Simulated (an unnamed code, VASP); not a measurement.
# C20N in two plane-wave programs, part 3 of 3

Wanted: the spread between two codes on one cell, functional and k mesh. The cell is taken from a series of runs on this material, whose earlier steps may have relaxed, scaled, displaced or heated it; both programs get it as it stands.

VASP 6.6.1 and the unnamed code.

So far. Step 5 (VASP: single point, PBE, pair 2): The run ends at a pressure of 8.36 GPa, with forces up to 0.66 eV/Å.

**8. The unnamed code: single point, PBE, pair 3**

Level of this step: the unnamed code beside VASP: Kohn-Sham DFT, plane waves, PBE (unnamed code).

With cell and atoms fixed, the geometry can't cause a difference; cores, projectors, grids and the points listed under the comparison can.

The cell is taken from a series of runs on this material, whose earlier steps may have relaxed, scaled, displaced or heated it; both programs get it as it stands.

The input, input.yaml:

```yaml
crystal:
  lattice:
    - [7.14312472, 0.0, 0.0]
    - [0.0, 7.14312472, 0.0]
    - [0.0, 0.0, 7.14312472]
  atoms:
    - { symbol: C, position: [0.00016657447, 0.00046445708, -0.00030678461] }
    - { symbol: C, position: [0.00238771028, 0.25116090109, 0.25038933617] }
    - { symbol: C, position: [0.25086169794, 0.00268217124, 0.25039204486] }
    - { symbol: C, position: [0.25085934764, 0.25116056173, 0.00191680636] }
    - { symbol: C, position: [0.12596538411, 0.12626117501, 0.1254942671] }
    - { symbol: C, position: [0.12865400256, 0.37844889735, 0.37768142066] }
    - { symbol: C, position: [0.37815311451, 0.12894887692, 0.37768015557] }
    - { symbol: C, position: [0.37815212309, 0.37845020589, 0.12818108608] }
    - { symbol: C, position: [0.00075164968, 0.0010554041, 0.49997089204] }
    - { symbol: C, position: [-0.00112081068, 0.25063313899, 0.74921329778] }
    - { symbol: C, position: [0.25033212488, -0.00082288119, 0.74921295662] }
    - { symbol: C, position: [0.25212041017, 0.25241646161, 0.50570399572] }
    - { symbol: C, position: [0.12442010888, 0.12471916444, 0.62473101736] }
    - { symbol: C, position: [0.1241014043, 0.37597755593, 0.87627921034] }
    - { symbol: C, position: [0.37567770135, 0.12440369989, 0.87627391197] }
    - { symbol: "N", position: [0.36450420714, 0.36480521224, 0.6367690932] }
    - { symbol: C, position: [0.0007529739, 0.50074261002, 0.00028168733] }
    - { symbol: C, position: [-0.00111863944, 0.74998395271, 0.24986284684] }
    - { symbol: C, position: [0.25212091251, 0.50647251972, 0.25164951365] }
    - { symbol: C, position: [0.25033616434, 0.74998258698, -0.00159221704] }
    - { symbol: C, position: [0.12442213673, 0.62550013784, 0.12394928634] }
    - { symbol: C, position: [0.12410098462, 0.87704620131, 0.37521144315] }
    - { symbol: "N", position: [0.36450100735, 0.63754544085, 0.36402732206] }
    - { symbol: C, position: [0.37568149162, 0.87704647328, 0.12362998813] }
    - { symbol: C, position: [7.722019e-05, 0.50072228379, 0.49995353755] }
    - { symbol: C, position: [0.00167341734, 0.75002235838, 0.74924980852] }
    - { symbol: C, position: [0.25141140443, 0.49522522538, 0.7490220152] }
    - { symbol: C, position: [0.25141249792, 0.74978981107, 0.49446088773] }
    - { symbol: C, position: [0.12826372264, 0.62298872033, 0.62222170326] }
    - { symbol: C, position: [0.12565043684, 0.87498735441, 0.87421912513] }
    - { symbol: C, position: [0.37670373659, 0.62376078696, 0.87281805771] }
    - { symbol: C, position: [0.37670275969, 0.87359013253, 0.6229921671] }
    - { symbol: C, position: [0.50044165113, 0.00105455622, 0.00028047301] }
    - { symbol: C, position: [0.50617274086, 0.25241615846, 0.25164526321] }
    - { symbol: C, position: [0.74968454925, -0.00082317803, 0.24986126542] }
    - { symbol: C, position: [0.74968645915, 0.25063173633, -0.0015943728] }
    - { symbol: C, position: [0.62520088252, 0.12471863657, 0.12394712158] }
    - { symbol: "N", position: [0.63723602272, 0.36480693364, 0.36403475448] }
    - { symbol: C, position: [0.87674530363, 0.12440373846, 0.37520829707] }
    - { symbol: C, position: [0.87674865041, 0.37597992442, 0.12363069876] }
    - { symbol: C, position: [0.50042585906, 0.0003758095, 0.49995233865] }
    - { symbol: C, position: [0.4949298832, 0.25171239547, 0.74901866953] }
    - { symbol: C, position: [0.7497228356, 0.00196958668, 0.74925158546] }
    - { symbol: C, position: [0.74949126466, 0.25171069472, 0.49445999467] }
    - { symbol: C, position: [0.62269150256, 0.12855926116, 0.62221903051] }
    - { symbol: C, position: [0.62346603921, 0.3770010129, 0.8728202156] }
    - { symbol: C, position: [0.87468818557, 0.12594936202, 0.87421515171] }
    - { symbol: C, position: [0.87329179797, 0.3770023487, 0.62299400784] }
    - { symbol: C, position: [0.50042620938, 0.50072199689, -0.00039534626] }
    - { symbol: C, position: [0.49493038076, 0.74979112159, 0.25093912975] }
    - { symbol: C, position: [0.74949247266, 0.49522718812, 0.25093944916] }
    - { symbol: C, position: [0.74972180402, 0.75002207791, 0.00120218224] }
    - { symbol: C, position: [0.62269222425, 0.62298848158, 0.12779186567] }
    - { symbol: C, position: [0.62346516066, 0.87358848183, 0.37622911537] }
    - { symbol: C, position: [0.87329061393, 0.62376116534, 0.37622987529] }
    - { symbol: C, position: [0.87469059777, 0.87498870439, 0.12517811475] }
    - { symbol: C, position: [0.50286744689, 0.7486415699, 0.74787073825] }
    - { symbol: C, position: [0.74834799533, 0.50316802656, 0.74787587068] }
    - { symbol: C, position: [0.74834495919, 0.74864144827, 0.50239569555] }
    - { symbol: C, position: [0.63723844496, 0.63753400624, 0.63676425258] }
    - { symbol: C, position: [0.6244430154, 0.87710785634, 0.8763406838] }
    - { symbol: C, position: [0.87680721541, 0.62474413664, 0.87633612285] }
    - { symbol: C, position: [0.876810554, 0.8771083425, 0.62397141367] }
  host:
    repeats: [2, 2, 2]
    atoms:
      - { symbol: C, position: [0.0, 0.0, 0.0] }
      - { symbol: C, position: [0.0, 0.5, 0.5] }
      # ... 6 more atoms of the perfect host
total_charge: -1
basis:
  ecutwfc: 420
  xc_grid: 2
hamiltonian:
  xc: pbe
kpoints:
  mp_grid: { grid: [1, 1, 1] }
scf:
  occupations: { method: fermi_dirac, width: 0.01 }
  max_iter: 80
output:
  forces: true
  charged_corrections:
    epsilon: 5.85
    static_epsilon: 5.85
    defect_position: [0.5, 0.5, 0.5]
checkpoint:
  read: "../qm1.relax_smeared.run"
  write: "../cc0.qm1.l0.5.run"
  compress: false
  write_wavefunctions: false
  write_every: 100000
```

The run is started by

```sh
> dft run input.yaml --threads 4 --pin off --max-ram 8478MiB --backend cpu --events-out ev --progress --plain --runs-dir out
```

Numbers of over 12 decimals in the logs are rounded to 6 here.

What it wrote:

```text
[...]
Crystal: 63 atoms, lattice volume = 364.472 Å³
Basis set: ecut = 420 eV, 7123 PW (Γ), exchange–correlation on 96×96×96 points (8 copies of the dense FFT grid, shifted against one another)
Bands: 191, of which v1, the nominal top of the filled ones, is band 128 counted from 1 (127 counted from 0)
Symmetry: 6 space group operations
[...]
k-points: 1
[...]
atom  61  C     -0.24161236     0.06091412     0.06091412
  atom  62  C      0.06091412    -0.24161236     0.06091412
  atom  63  C      0.06091412     0.06091412    -0.24161236
  max |Σ_I F_I| component: 4.34e-5 eV/Å
--- Charged-cell corrections in eV (Makov–Payne, q = -1.000 e, ε = 5.850) ---
[...]
E_corr1          = +0.488858  (monopole, q²α_M/2εL)
[...]
--- Band table (eV) ---
  k-point 0: bands = [... 124 lower, 12.4000, 13.4302, 13.4302, 15.6504, 17.0675, 17.1499, 17.1499, 17.3885, ... 16 higher]
[key lines of the parts left out:]
SCF converged after 6 iterations
Free energy (F): -16174.882438 eV
Fermi energy:    16.358954 eV
```

Wall time 3.8 s (4 threads of Arm Neoverse V2, shared host); peak memory 0.48 GiB.

**9. VASP: single point, PBE, pair 3**

The same cell, functional, mesh and smearing now go to VASP, with its own data sets.

The input, INCAR:

```
SYSTEM = C20N
PREC = Accurate
ENCUT = 520
EDIFF = 1E-06
NELM = 120
ISMEAR = -1
SIGMA = 0.01
LREAL = Auto
ALGO = Normal
GGA = PE
NELECT = 256
NBANDS = 176
LORBIT = 11
LWAVE = .FALSE.
LCHARG = .FALSE.
ISIF = 2
LASPH = .TRUE.
GGA_COMPAT = .FALSE.
EFERMI = MIDGAP
NCORE = 2
```

The input, POSCAR:

```
C20N
1.0
    7.1431247189      0.0000000000      0.0000000000
    0.0000000000      7.1431247189      0.0000000000
    0.0000000000      0.0000000000      7.1431247189
C N
60 3
Direct
    0.0001628167      0.0004655432      0.9996958872
    0.0023836303      0.2511614424      0.2503917864
    0.2508587159      0.0026863568      0.2503917864
    0.2508587159      0.2511614424      0.0019167008
    0.1259616764      0.1262644029      0.1254947469
    0.1286493895      0.3784517804      0.3776821244
    0.3781490538      0.1289521160      0.3776821244
    0.3781490538      0.3784517804      0.1281824600
    0.0007508584      0.0010535849      0.4999728559
    0.9988760512      0.2506336736      0.7492151052
    0.2503309471      0.9991787776      0.7492151052
    0.2521161876      0.2524189141      0.5057042236
    0.1244174768      0.1247202032      0.6247318174
    0.1240998200      0.3759801964      0.8762777633
    0.3756774699      0.1244025465      0.8762777633
    0.0007508584      0.5007425119      0.0002839289
    0.9988760512      0.7499847612      0.2498640176
    0.2521161876      0.5064738796      0.2516492581
    0.2503309471      0.7499847612      0.9984091216
    0.1244174768      0.6255014734      0.1239505473
    0.1240998200      0.8770474193      0.3752105404
    0.3756774699      0.8770474193      0.1236328905
    0.0000739621      0.5007244984      0.4999548424
    0.0016697964      0.7500225391      0.7492528832
    0.2514089962      0.4952297208      0.7490220306
    0.2514089962      0.7497916866      0.4944600648
    0.1282596842      0.6229910712      0.6222214152
    0.1256473722      0.8749889807      0.8742193247
    0.3766995424      0.6237640154      0.8728210214
    0.3766995424      0.8735906774      0.6229943594
    0.5004397854      0.0010535849      0.0002839289
    0.5061711531      0.2524189141      0.2516492581
    0.7496820347      0.9991787776      0.2498640176
    0.7496820347      0.2506336736      0.9984091216
    0.6251987469      0.1247202032      0.1239505472
    0.8767446928      0.1244025465      0.3752105404
    0.8767446928      0.3759801964      0.1236328905
    0.5004217719      0.0003766886      0.4999548424
    0.4949269943      0.2517117228      0.7490220306
    0.7497198126      0.0019725229      0.7492528832
    0.7494889601      0.2517117228      0.4944600648
    0.6226883448      0.1285624107      0.6222214152
    0.6234612888      0.3770022689      0.8728210214
    0.8746862542      0.1259500987      0.8742193247
    0.8732879509      0.3770022689      0.6229943594
    0.5004217719      0.5007244984      0.9996070326
    0.4949269943      0.7497916866      0.2509420668
    0.7494889601      0.4952297208      0.2509420668
    0.7497198126      0.7500225391      0.0012028669
    0.6226883448      0.6229910712      0.1277927547
    0.6234612888      0.8735906774      0.3762326129
    0.8732879509      0.6237640154      0.3762326129
    0.8746862542      0.8749889807      0.1251804427
    0.5028651240      0.7486445578      0.7478749018
    0.7483418313      0.5031678505      0.7478749018
    0.7483418313      0.7486445578      0.5023981945
    0.6372336356      0.6375363621      0.6367667061
    0.6244409229      0.8771092566      0.8763396006
    0.8768065302      0.6247436494      0.8763396006
    0.8768065302      0.8771092566      0.6239739934
    0.3645013071      0.3648040336      0.6367713238
    0.3645013071      0.6375409798      0.3640343776
    0.6372382533      0.3648040336      0.3640343776
```

The input, KPOINTS:

```
Automatic mesh
0
Gamma
1 1 1
0 0 0
```

PAW data sets: C and N (PBE family, release 64).

The run is started by

```sh
> mpirun -np 8 vasp_gam
```

What it wrote:

```text
[... set-up lines as in an earlier step ...]
 entering main loop
       N       E                     dE             d eps       ncg     rms          rms(c)
DAV:   1     0.192483152533E+04    0.19248E+04   -0.15701E+05   352   0.152E+03
DAV:   2    -0.389470544222E+03   -0.23143E+04   -0.21379E+04   472   0.352E+02
DAV:   3    -0.566843264685E+03   -0.17737E+03   -0.17496E+03   432   0.944E+01
DAV:   4    -0.571095140557E+03   -0.42519E+01   -0.42180E+01   432   0.154E+01
DAV:   5    -0.571229481111E+03   -0.13434E+00   -0.13407E+00   448   0.244E+00BRMIX: very serious problems
 the old and the new charge density differ
 old charge density:   255.00000 new  256.00000
    0.324E+01
DAV:   6    -0.553625408618E+03    0.17604E+02   -0.15881E+01   408   0.978E+00    0.189E+01
DAV:   7    -0.548641672636E+03    0.49837E+01   -0.14363E+01   440   0.862E+00    0.565E+00
DAV:   8    -0.548662452170E+03   -0.20780E-01   -0.10440E+00   432   0.267E+00    0.207E+00
DAV:   9    -0.548656442941E+03    0.60092E-02   -0.24026E-01   424   0.130E+00    0.952E-01
[...]
DAV:  14    -0.548652525213E+03   -0.14481E-04   -0.54514E-05   440   0.181E-02    0.802E-03
DAV:  15    -0.548652528749E+03   -0.35366E-05   -0.81089E-06   424   0.676E-03    0.554E-03
DAV:  16    -0.548652528869E+03   -0.11999E-06   -0.40197E-07   240   0.182E-03
   1 F= -.54865253E+03 E0= -.54865253E+03  d E =0.000000E+00
```

Hardware: 8 MPI ranks of Intel Xeon Platinum 8488C (Sapphire Rapids), shared host.

OUTCAR, selected parts (step 9):

```text
  Total       18.5503326     18.5503326     18.5503326     -0.4334197     -0.4334197     -0.4334197
  in kB       81.5450465     81.5450465     81.5450465     -1.9052610     -1.9052610     -1.9052610
  external PRESSURE =      81.5450465 kB  Pullay stress =       0.0000000 kB

 POSITION                                       TOTAL-FORCE (eV/Angst)
 -----------------------------------------------------------------------------------
      0.00116      0.00333      7.14095        -0.012629     -0.012629     -0.012629
      0.01703      1.79408      1.78858         0.004828      0.011907      0.011907
      1.79192      0.01919      1.78858         0.011907      0.004828      0.011907
      1.79192      1.79408      0.01369         0.011907      0.011907      0.004828
      0.89976      0.90192      0.89642        -0.015187     -0.015187     -0.015187
      0.91896      2.70333      2.69783         0.042823     -0.028383     -0.028383
      2.70117      0.92112      2.69783        -0.028383      0.042823     -0.028383
      2.70117      2.70333      0.91562        -0.028383     -0.028383      0.042823
      0.00536      0.00753      3.57137         0.123067      0.123067      0.118010
      7.13510      1.79031      5.35174         0.022396      0.007091     -0.054709
      1.78815      7.13726      5.35174         0.007091      0.022396     -0.054709
      1.80090      1.80306      3.61231         0.018724      0.018724      0.092240
      0.88873      0.89089      4.46254        -0.021307     -0.021307     -0.122258
      0.88646      2.68567      6.25936        -0.040126      0.046485     -0.018612
[...]
-----------------------------------------------------------------------------------
    total drift:                               -0.037549     -0.037539     -0.037562

  FREE ENERGIE OF THE ION-ELECTRON SYSTEM (eV)
  ---------------------------------------------------
  free  energy   TOTEN  =      -548.6525288692 eV

  energy  without entropy=     -548.6525288692  energy(sigma->0) =     -548.65252887

[... 2 parts as in an earlier step ...]

[... 1 further part left out ...]
[key lines of the parts left out:]
E-fermi :  12.8304
```

The run ends at a pressure of 8.15 GPa, with forces up to 0.63 eV/Å.

**10. Side by side**

The two programs side by side:

```csv
quantity,unnamed code,VASP,difference
gap on the k mesh (eV),1.417,1.410,+0.007
```

Forces on 10 of the 63 atoms, those with the largest forces and the largest differences (eV/Å; atoms numbered as in POSCAR):

```csv
atom,"unnamed code x, y, z","VASP x, y, z"
C12,"0.016, 0.016, 0.112","0.019, 0.019, 0.092"
C18,"0.016, 0.112, 0.016","0.019, 0.092, 0.019"
C32,"0.112, 0.016, 0.016","0.092, 0.019, 0.019"
C54,"0.621, -0.098, -0.098","0.617, -0.096, -0.096"
C55,"-0.098, 0.621, -0.098","-0.096, 0.617, -0.096"
C56,"-0.098, -0.098, 0.621","-0.096, -0.096, 0.617"
C58,"-0.242, 0.061, 0.061","-0.249, 0.058, 0.058"
C59,"0.061, -0.242, 0.061","0.058, -0.249, 0.058"
C60,"0.061, 0.061, -0.242","0.058, 0.058, -0.249"
N61,"-0.158, -0.158, -0.064","-0.160, -0.160, -0.058"
```

The forces differ by 5.8 meV/Å r.m.s., which is 5.7 % of the r.m.s. force of 0.102 eV/Å (both taken over all components). A gap on the mesh is an upper bound, since the band edges may lie between its points. The cell carries a charge of -1 e against a uniform background, so its pressure also hangs on how the neutralising background is counted, and in a defect's cell a gap may be the spacing between its levels.

**11. Results**

```json
{
 "r.m.s. force difference (single point, PBE, pair 1)": "5.9 meV/Å",
 "r.m.s. force difference (single point, PBE, pair 2)": "6.3 meV/Å",
 "r.m.s. force difference (single point, PBE, pair 3)": "5.8 meV/Å"
}
```

**Reading.** The r.m.s. force difference is 6.3 meV/Å (single point, PBE, pair 2), within the 12 meV/Å picked in this series as the mark of a large difference. 4 further pairs of this series are not shown here. Such differences can come from data sets, numerical settings and the points named under the comparisons, not from the functional's error against experiment.

[Lines on the potential files, build, host, timing and source positions are cut from VASP's logs without a mark.]

[Logs are printed without paths, hosts, clocks, repeated set-up lines and the standing remarks that a program may print on its own settings, such as how far it seeks lower states.]

[Hosts, paths, dates, database ids (printed as entryN), source tags and the programs' standing remarks are cut or masked in the printed files.]

[VASP runs that did not converge can be left out without a line of their own.]
